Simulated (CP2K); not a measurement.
# AlCl (Fm-3m) in CP2K: further runs

Runs on AlCl. Level: PBE. Tasks: single point.

Everything below comes from runs of CP2K 2026.2. Logs are shortened: lines on timing, memory, paths and dates and some standing lists are left out, and cuts for length are marked.

### Step 1. Starting point

It takes space group Fm-3m (No. 225, cubic). The conventional cell has a = 5.697 Å, b = 5.697 Å, c = 5.697 Å, α = 90.00°, β = 90.00°, γ = 90.00°. Al (site symmetry m-3m) is surrounded by 6 Cl at 2.85 Å. Cl (site symmetry m-3m) has 6 Al at 2.85 Å as nearest neighbours.

The cell was built by a generator and needn't be a form met in nature.

### Step 2. Single point, PBE

The input, alcl_scf.inp:

```
&GLOBAL
  PROJECT alcl_scf
  RUN_TYPE ENERGY_FORCE
  PRINT_LEVEL LOW
&END GLOBAL
&FORCE_EVAL
  METHOD QS
  STRESS_TENSOR ANALYTICAL
  &DFT
    BASIS_SET_FILE_NAME BASIS_MOLOPT_UCL
    BASIS_SET_FILE_NAME BASIS_MOLOPT
    POTENTIAL_FILE_NAME GTH_POTENTIALS
    &MGRID
      CUTOFF 450
      REL_CUTOFF 60
      NGRIDS 4
    &END MGRID
    &QS
      METHOD GPW
      EPS_DEFAULT 1.0E-9
    &END QS
    &KPOINTS
      SCHEME MONKHORST-PACK 8 8 8
      GAMMA_CENTERED T
      SYMMETRY T
      SYMMETRY_BACKEND SPGLIB
    &END KPOINTS
    &SCF
      SCF_GUESS ATOMIC
      EPS_SCF 1.0E-6
      MAX_SCF 100
      ADDED_MOS 10
      CHOLESKY OFF
      EPS_EIGVAL 1.0E-7
      &DIAGONALIZATION ON
        ALGORITHM STANDARD
      &END DIAGONALIZATION
      &MIXING ON
        METHOD BROYDEN_MIXING
        ALPHA 0.4
        BETA 1.5
        NBUFFER 8
      &END MIXING
      &SMEAR ON
        METHOD FERMI_DIRAC
        ELECTRONIC_TEMPERATURE 580.23
      &END SMEAR
    &END SCF
    &XC
      &XC_FUNCTIONAL PBE
      &END XC_FUNCTIONAL
    &END XC
    &PRINT
      &KPOINTS ON
      &END KPOINTS
      &MULLIKEN ON
      &END MULLIKEN
      &MO ON
        ENERGIES T
        OCCUPATION_NUMBERS T
        &EACH
          QS_SCF 0
        &END EACH
        ADD_LAST NUMERIC
      &END MO
      &LOWDIN ON
      &END LOWDIN
      &HIRSHFELD ON
        SHAPE_FUNCTION DENSITY
      &END HIRSHFELD
    &END PRINT
  &END DFT
  &SUBSYS
    &CELL
      A 4.0285779118 0.0000000000 0.0000000000
      B 2.0142889559 3.4888508128 0.0000000000
      C 2.0142889559 1.1629502709 3.2893200910
      PERIODIC XYZ
    &END CELL
    &COORD
      Al  4.0285779118 2.3259005418 1.6446600455
      Cl  0.0000000000 0.0000000000 0.0000000000
    &END COORD
    &KIND Al
      BASIS_SET TZVP-MOLOPT-SR-GTH-q3
      POTENTIAL GTH-PBE-q3
    &END KIND
    &KIND Cl
      BASIS_SET TZVP-MOLOPT-GTH-q7
      POTENTIAL GTH-PBE-q7
    &END KIND
    &PRINT
      &ATOMIC_COORDINATES ON
      &END ATOMIC_COORDINATES
      &CELL ON
      &END CELL
    &END PRINT
  &END SUBSYS
  &PRINT
    &FORCES ON
    &END FORCES
    &STRESS_TENSOR ON
    &END STRESS_TENSOR
  &END PRINT
&END FORCE_EVAL
```

Potentials or basis: GTH_POTENTIALS Al GTH-PBE-q3, Cl GTH-PBE-q7; TZVP-MOLOPT-SR-GTH, TZVP-MOLOPT-GTH basis.

On the command line:

```console
> OMP_NUM_THREADS=1 cp2k.psmp -i alcl_scf.inp -o alcl_scf.out
```

alcl_scf.out:

```text

 CP2K| version string:                                       CP2K version 2026.2
 CP2K| Input file name                                              alcl_scf.inp

 GLOBAL| Force Environment number                                              1
 GLOBAL| Basis set file name                                    BASIS_MOLOPT_UCL
 GLOBAL| Potential file name                                      GTH_POTENTIALS
 GLOBAL| MM Potential file name                                     MM_POTENTIAL
 GLOBAL| Coordinate file name                                      __STD_INPUT__
 GLOBAL| Method name                                                        CP2K
 GLOBAL| Project name                                                   alcl_scf
 GLOBAL| Run type                                                   ENERGY_FORCE
 GLOBAL| FFT library                                                       FFTW3
[... 6 lines left out ...]
 GLOBAL| Total number of message passing processes                             1
 GLOBAL| Number of threads for this process                                    1
 GLOBAL| CPU model name                                                  UNKNOWN

 CELL| Volume [angstrom^3]:                                            46.231747
 CELL| Vector a [angstrom]:       4.029     0.000     0.000   |a| =     4.028578
 CELL| Vector b [angstrom]:       2.014     3.489     0.000   |b| =     4.028578
 CELL| Vector c [angstrom]:       2.014     1.163     3.289   |c| =     4.028578
 CELL| Angle (b,c), alpha [degree]:                                    60.000000
 CELL| Angle (a,c), beta  [degree]:                                    60.000000
 CELL| Angle (a,b), gamma [degree]:                                    60.000000
 CELL| Numerically orthorhombic:                                              NO
 CELL| Periodicity                                                           XYZ

 CELL_REF| Volume [angstrom^3]:                                        46.231747
 CELL_REF| Vector a [angstrom     4.029     0.000     0.000   |a| =     4.028578
 CELL_REF| Vector b [angstrom     2.014     3.489     0.000   |b| =     4.028578
 CELL_REF| Vector c [angstrom     2.014     1.163     3.289   |c| =     4.028578
 CELL_REF| Angle (b,c), alpha [degree]:                                60.000000
 CELL_REF| Angle (a,c), beta  [degree]:                                60.000000
 CELL_REF| Angle (a,b), gamma [degree]:                                60.000000
 CELL_REF| Numerically orthorhombic:                                          NO
 CELL_REF| Periodicity                                                       XYZ
[... 12 lines left out ...]
                             - Atoms:                                          2
                             - Shell sets:                                     2
                             - Shells:                                        14
                             - Primitive Cartesian functions:                 10
                             - Cartesian basis functions:                     36
                             - Spherical basis functions:                     34

  Maximum angular momentum of- Orbital basis functions:                        2
                             - Local part of the GTH pseudopotential:          0
                             - Non-local part of the GTH pseudopotential:      2

 MODULE QUICKSTEP: ATOMIC COORDINATES IN ANGSTROM

   Atom Kind Element         X             Y             Z       Z(eff)     Mass
      1    1 Al   13      4.028578      2.325901      1.644660   3.0000  26.9815
      2    2 Cl   17      0.000000      0.000000      0.000000   7.0000  35.4530

 SCF PARAMETERS         Density guess:                                    ATOMIC
                        --------------------------------------------------------
                        max_scf:                                             100
[... 7 lines left out ...]
                        --------------------------------------------------------
                        level_shift [a.u.]:                             0.000000
                        added MOs                                        10    0
                        --------------------------------------------------------
                        Mixing method:                            BROYDEN_MIXING
[... 11 lines left out ...]
 *******************************************************************************
 BRILLOUIN| K-point scheme                                        Monkhorst-Pack
 BRILLOUIN| K-Point grid                                             8    8    8
 BRILLOUIN| Gamma-centered k-point mesh                                     ON
 BRILLOUIN| K-point symmetry accuracy                               0.100000E-05
 BRILLOUIN| K-Point point group symmetrization                                ON
 BRILLOUIN| Symmetry backend                                             SPGLIB
 BRILLOUIN| Symmetry reduction method                                    SPGLIB
[... 44 lines left out ...]

  Step     Update method      Time    Convergence         Total energy    Change
  ------------------------------------------------------------------------------
     1 NoMix/Diag. 0.40E+00    0.8     0.36036347       -17.1209459871 -1.71E+01
     2 Broy./Diag. 0.40E+00    0.8     0.03489289       -16.7540149203  3.67E-01
     3 Broy./Diag. 0.40E+00    0.8     0.06936799       -16.9287764163 -1.75E-01
     4 Broy./Diag. 0.40E+00    0.8     0.01878615       -17.0697551551 -1.41E-01
     5 Broy./Diag. 0.40E+00    0.8     0.00598421       -17.0538440956  1.59E-02
     6 Broy./Diag. 0.40E+00    0.8     0.00078431       -17.0579842654 -4.14E-03
     7 Broy./Diag. 0.40E+00    0.8     0.00024149       -17.0568461839  1.14E-03
     8 Broy./Diag. 0.40E+00    0.8     0.00080471       -17.0585926231 -1.75E-03
     9 Broy./Diag. 0.40E+00    0.8     0.00003716       -17.0586471412 -5.45E-05
    10 Broy./Diag. 0.40E+00    0.8     0.00002050       -17.0587422796 -9.51E-05
    11 Broy./Diag. 0.40E+00    0.8     0.00001052       -17.0587207492  2.15E-05
    12 Broy./Diag. 0.40E+00    0.8     0.00000152       -17.0587204009  3.48E-07
    13 Broy./Diag. 0.40E+00    0.8     0.00000076       -17.0587219261 -1.53E-06

  *** SCF run converged in    13 steps ***

  Electronic density on regular grids:         -9.9999999996        0.0000000004
  Core density on regular grids:                9.9999999864       -0.0000000136
  Total charge density on r-space grids:       -0.0000000131
  Total charge density g-space grids:          -0.0000000131

  Overlap energy of the core charge distribution:               0.00000000000000
  Self energy of the core charge distribution:                -39.35566363284349
  Core Hamiltonian energy:                                      8.86566911728967
  Hartree energy:                                              17.08506976132987
  Exchange-correlation energy:                                 -3.65379420300572
  Electronic entropic energy:                                  -0.00000296891620
  Fermi energy:                                                 0.18313813204206

  Total energy:                                               -17.05872192614561
  Total energy (extrapolated to T->0):                        -17.05872044168751

 MO| EIGENVALUES AND OCCUPATION NUMBERS FOR K POINT 1
 MO|
 MO|  Index      Eigenvalue [a.u.]        Eigenvalue [eV]             Occupation
 MO|      1              -0.450688             -12.263833               2.000000
 MO|      2              -0.101992              -2.775339               2.000000
 MO|      3              -0.005817              -0.158301               2.000000
 MO|      4              -0.005817              -0.158301               2.000000
 MO|      5               0.145676               3.964049               2.000000
 MO|      6               0.223689               6.086892               0.000000
 MO|      7               0.269771               7.340853               0.000000
 MO|      8               0.269773               7.340897               0.000000
 MO|      9               0.450617              12.261901               0.000000
 MO|     10               0.547934              14.910041               0.000000
 MO|     11               0.547934              14.910043               0.000000
 MO|     12               0.656269              17.857996               0.000000
 MO|     13               0.680628              18.520831               0.000000
[... 269 lines left out ...]
 MO|      4              -0.014691              -0.399775               2.000000
 MO|      5               0.135764               3.694334               2.000000
 MO|      6               0.224183               6.100339               0.000000
 MO|      7               0.286681               7.800979               0.000000
 MO|      8               0.300080               8.165581               0.000000
 MO|      9               0.476717              12.972139               0.000000
 MO|     10               0.544306              14.811325               0.000000
 MO|     11               0.587491              15.986446               0.000000
 MO|     12               0.632485              17.210784               0.000000
 MO|     13               0.669974              18.230909               0.000000
 MO|     14               0.692927              18.855509               0.000000
 MO|     15               0.733339              19.955158               0.000000
 MO| Sum:                                                              10.000000
 MO| E(Fermi):            0.183138 a.u.          4.983442 eV

 [... the levels of further k-points ...]

 !-----------------------------------------------------------------------------!
                     Mulliken Population Analysis

 #  Atom  Element  Kind  Atomic population                           Net charge
       1     Al       1          2.535455                              0.464545
       2     Cl       2          7.464545                             -0.464545
 # Total charge                             10.000000                  0.000000

 !-----------------------------------------------------------------------------!

 !-----------------------------------------------------------------------------!
                           Hirshfeld Charges

  #Atom  Element  Kind  Ref Charge     Population                    Net charge
      1       Al     1       3.000          2.878                         0.122
      2       Cl     2       7.000          7.122                        -0.122

  Total Charge                                                           -0.000
 !-----------------------------------------------------------------------------!

 LOWDIN POPULATION ANALYSIS

 #  Atom  Element  Kind  Atomic population                           Net charge
       1     Al       1          2.801884                              0.198116
       2     Cl       2          7.198116                             -0.198116
 # Total charge                             10.000000                 -0.000000

 ENERGY| Total FORCE_EVAL ( QS ) energy [hartree]            -17.058722484643461

 FORCES| Atomic forces [hartree/bohr]
 FORCES|   Atom     x               y               z               |f|
 FORCES|      1  8.12037622E-14 -4.87959473E-12  3.56133020E-14   4.88040030E-12
 FORCES|      2 -8.00231424E-14  4.87800408E-12 -2.63839782E-14   4.87873176E-12
 FORCES| Sum     1.18061982E-15 -1.59065137E-15  9.22932373E-15
 FORCES| Total atomic force                                       9.43951543E-15

 STRESS| Analytical stress tensor [bar]
 STRESS|                        x                   y                   z
 STRESS|      x        5.62432594948E+04   6.92066680702E-03  -1.45196022791E-02
 STRESS|      y        6.92066680702E-03   5.62461247185E+04   1.96963917415E+00
 STRESS|      z       -1.45196022791E-02   1.96963917415E+00   5.62447513675E+04
 STRESS| 1/3 Trace                                             5.62447118603E+04
 STRESS| Determinant                                           1.77928323996E+14

 STRESS| Eigenvectors and eigenvalues of the analytical stress tensor [bar]
 STRESS|                        1                   2                   3
 STRESS| Eigenvalues   5.62432568581E+04   5.62433547725E+04   5.62475239503E+04
 STRESS|      x           0.986452551987     -0.164045547576     -0.000648843621
 STRESS|      y          -0.094483610237     -0.571381272769      0.815227752548
 STRESS|      z           0.134105220160      0.804122191865      0.579140130259
```

Run time: 12 s. Hardware: 1 thread of Arm Neoverse V2, shared host; peak memory 0.25 GiB.

What came out:

```yaml
Free_energy: -464.1914 eV
Pressure: 5.6 GPa
Band_gap_on_the_k_mesh: 0.49 eV, direct
Mulliken_charges: Al +0.46; Cl -0.46 e
Hirshfeld_charges: Al +0.12; Cl -0.12 e
```

Caveat: Mulliken charges move with the basis; the basis of atomic orbitals isn't converged, which shifts pressures, moduli and gaps. PBE gaps usually lie below the measured ones, often by a third to a half.

### Step 3. Single point, PBE

alcl_scf.inp, as its differences from that of step 2:

```diff
@@ -9,5 +9,4 @@
   &DFT
-    BASIS_SET_FILE_NAME BASIS_MOLOPT_UCL
-    BASIS_SET_FILE_NAME BASIS_MOLOPT
-    POTENTIAL_FILE_NAME GTH_POTENTIALS
+    BASIS_SET_FILE_NAME BASIS_MOLOPT_UZH
+    POTENTIAL_FILE_NAME POTENTIAL_UZH
     &MGRID
@@ -84,3 +83,3 @@
     &KIND Al
-      BASIS_SET TZVP-MOLOPT-SR-GTH-q3
+      BASIS_SET TZVP-MOLOPT-PBE-GTH-q3
       POTENTIAL GTH-PBE-q3
@@ -88,3 +87,3 @@
     &KIND Cl
-      BASIS_SET TZVP-MOLOPT-GTH-q7
+      BASIS_SET TZVP-MOLOPT-PBE-GTH-q7
       POTENTIAL GTH-PBE-q7
```

Potentials or basis: POTENTIAL_UZH Al GTH-PBE-q3, Cl GTH-PBE-q7; TZVP-MOLOPT-PBE-GTH basis.

On the command line:

```console
> OMP_NUM_THREADS=1 cp2k.psmp -i alcl_scf.inp -o alcl_scf.out
```

Wall time 14 s (1 thread of Arm Neoverse V2, shared host); peak memory 0.26 GiB.

It converged, with:

- Free energy: -464.0222 eV
- Pressure: 5.6 GPa
- Band gap on the k mesh: 0.50 eV, direct
- Mulliken charges: Al +0.44; Cl -0.44 e
- Hirshfeld charges: Al +0.13; Cl -0.13 e

Levels at points of the mesh, in eV from the valence-band top:
```
           k point  band 3  band 4  band 5  band 6  band 7  band 8
(0.00, 0.00, 0.00)   -4.73   -4.73   -4.08    5.44    5.44    5.44
(0.00, 0.00, 0.50)   -4.91   -4.91    0.00    0.50    2.39    2.39
(0.00, 0.50, 0.50)   -5.57   -5.57   -3.38    4.07    5.07    5.12
```

Caveat: Mulliken charges move with the basis; the basis of atomic orbitals isn't converged, which shifts pressures, moduli and gaps. PBE gaps usually lie below the measured ones, often by a third to a half.

### Step 4. Single point, PBE

alcl_scf.inp, as its differences from that of step 3:

```diff
@@ -83,3 +83,3 @@
     &KIND Al
-      BASIS_SET TZVP-MOLOPT-PBE-GTH-q3
+      BASIS_SET TZV2P-MOLOPT-PBE-GTH-q3
       POTENTIAL GTH-PBE-q3
@@ -87,3 +87,3 @@
     &KIND Cl
-      BASIS_SET TZVP-MOLOPT-PBE-GTH-q7
+      BASIS_SET TZV2P-MOLOPT-PBE-GTH-q7
       POTENTIAL GTH-PBE-q7
```

Potentials or basis: POTENTIAL_UZH Al GTH-PBE-q3, Cl GTH-PBE-q7; TZV2P-MOLOPT-PBE-GTH basis.

On the command line:

```console
> OMP_NUM_THREADS=1 cp2k.psmp -i alcl_scf.inp -o alcl_scf.out
```

Run time: 35 s. Hardware: 1 thread of Arm Neoverse V2, shared host; peak memory 0.31 GiB.

It converged, with:

- Free energy: -464.0641 eV
- Pressure: 5.4 GPa
- Band gap on the k mesh: 0.52 eV, direct
- Mulliken charges: Al +0.37; Cl -0.37 e
- Hirshfeld charges: Al +0.12; Cl -0.12 e

Levels at points of the mesh, in eV from the valence-band top:
```csv
k point,band 2,band 3,band 4,band 5,band 6,band 7,band 8,band 9
"(0.00, 0.00, 0.00)",-4.73,-4.73,-4.73,-4.06,5.43,5.43,5.43,7.52
"(0.00, 0.00, 0.50)",-7.76,-4.90,-4.90,0.00,0.52,2.36,2.36,8.94
"(0.00, 0.50, 0.50)",-6.88,-5.56,-5.56,-3.36,4.06,5.00,5.10,5.10
```

Caveat: Mulliken charges move with the basis; the basis of atomic orbitals isn't converged, which shifts pressures, moduli and gaps. PBE gaps usually lie below the measured ones, often by a third to a half.

### Step 5. Summary

```csv
potentials or basis,gap on the mesh (eV),pressure (GPa)
"GTH_POTENTIALS Al GTH-PBE-q3, Cl GTH-PBE-q7; TZVP-MOLOPT-SR-GTH, TZVP-MOLOPT-GTH basis",0.49,5.6
"POTENTIAL_UZH Al GTH-PBE-q3, Cl GTH-PBE-q7; TZVP-MOLOPT-PBE-GTH basis",0.50,5.6
"POTENTIAL_UZH Al GTH-PBE-q3, Cl GTH-PBE-q7; TZV2P-MOLOPT-PBE-GTH basis",0.52,5.4
```

Alike in all rows: task single point; level PBE; no spin polarisation; cell as given; k mesh 8 × 8 × 8; smearing fermi-dirac 0.05 eV.

Caveats: the basis of atomic orbitals isn't converged, which shifts pressures, moduli and gaps.

Total energies depend on the potentials used, so only differences within one code and one set of settings carry meaning.
